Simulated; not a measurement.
# SrCrO$_{3}$: the lowest state among those tried

System: SrCrO$_{3}$, an unrelaxed test cell, picked because its SCF is hard; the cell holds 5 atoms.

```
CELL_PARAMETERS angstrom
3.72450 0.00000 0.00000
0.00000 3.72450 0.00000
0.00000 0.00000 3.72450
ATOMIC_POSITIONS crystal
Sr 0.00000 0.00000 0.00000
Cr 0.50000 0.50000 0.50000
O 0.50000 0.50000 0.00000
O 0.50000 0.00000 0.50000
O 0.00000 0.50000 0.50000
```

Site labels below count the atoms in this order, from 1.

Method: DFT, PBE+U, PAW (an earlier, harder data set), plane waves, scalar-relativistic.

| Item | Value |
| --- | --- |
| Hubbard term (Dudarev form) | U − J = 3.5 eV on Cr d |
| Plane-wave cutoff | 930 eV |
| k-point mesh | 6×6×6 (Γ-centred) |
| Occupations | Gaussian smearing, 0.1 eV |

Site moments are integrals over atomic spheres and don't add up to the total.

A static U favours moments and orbital order; the result depends on U and need not be the measured state. With one magnetic atom in the cell its copies can only be parallel; orders in a larger cell may lie lower.

“Lowest” means lowest among the runs made in this cell. No run without spin polarisation was made.

The default search runs further SCF cycles only where the state itself hints at a lower one. The standard search may start further SCF runs from other orders; the lowest state can still be missed. With a search on, the program may also reshape the start on open shells.

Question: The cell was converged 2 times from various starts and settings. Describe the lowest state found.

Answer: Spin-polarised, site moments Cr2 1.76 μB, total 2.00 μB per cell. It was reached from: standard search for lower states [Cr2 2.00 μB]; occupation matrices typed (Cr2 up diagonal 0.35 0.9 0.3 0.35 0.9, Cr2 down diagonal 0.25 0.1 0.1 0.25 0.1), switch to direct minimisation after 60 iterations, default search for lower states [spin density started apart from these, at Cr2 2.00 μB].

Question: Where does this start end: occupation matrices typed (Cr2 up diagonal 0.35 0.9 0.3 0.35 0.9, Cr2 down diagonal 0.25 0.1 0.1 0.25 0.1), default search for lower states [spin density started apart from these, at Cr2 2.00 μB]?

Answer: No result: not converged after 100 iterations. 

Cost: 3 timed runs behind this (inputs of 5 atoms; 1 unconverged or failed) lasted 54 to 67 s of wall time each, on 2 threads (processor not recorded). The program was a development build.
